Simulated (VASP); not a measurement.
Here is a VASP 6.6.1 calculation.

File INCAR:

```
PREC = Accurate
ENCUT = 600
EDIFF = 1E-6
ISMEAR = 0
SIGMA = 0.03
LREAL = F
LASPH = T
NELM = 80
ALGO = Normal
ISIF = 3
LWAVE = F
LCHARG = F
GGA = PE
IBRION = 2
NSW = 90
EDIFFG = -0.01
PSTRESS = 22.5
KPAR = 2
```

Contents of KPOINTS:

```
regular mesh
0
Gamma
  9 9 3
```

POSCAR

```
HgSe
1.0
    4.1740000000      0.0000000000      0.0000000000
   -2.0870000000      3.6147900400      0.0000000000
    0.0000000000      0.0000000000      9.6260000000
Hg Se
3 3
Direct
    0.6660000000      0.0000000000      0.3333333300
    0.0000000000      0.6660000000      0.6666666700
    0.3340000000      0.3340000000      0.0000000000
    0.5400000000      0.0000000000      0.8333333300
    0.0000000000      0.5400000000      0.1666666700
    0.4600000000      0.4600000000      0.5000000000
```

Potentials or basis: VASP PAW PBE potentials, release 64 (Hg, Se).

Launch:

```bash
$ cat potpaw_PBE.64/Hg/POTCAR potpaw_PBE.64/Se/POTCAR > POTCAR
$ mpirun -np 2 vasp_std > vasp.out
```

(1) Predict the band gap on the k mesh.

(2) What does it give for the relaxed cell?

(3) Predict the space group after relaxing (to 0.05 Å).

(4) Estimate the relaxed volume.

## Answers

(1) 0.61 eV, indirect (least direct gap 0.67 eV).

(2) a = 4.300 Å, b = 4.300 Å, c = 9.752 Å, α = 90.00°, β = 90.00°, γ = 120.00°.

(3) P3_121 (No. 152).

(4) 26.03 Å³/atom.

Caveat: the cell is relaxed towards a set pressure, so the enthalpy falls and the energy may rise; spin-orbit coupling is left out, which moves the levels of the heavy elements; an odd mesh through Γ misses points on the zone boundary, where band edges often lie.

The PBE cell relaxation behind this (6 atoms in its input) took 6.2 min (wall time) on 2 MPI ranks of Intel Xeon 6975P-C (Granite Rapids). The host was shared, so the time is rough.
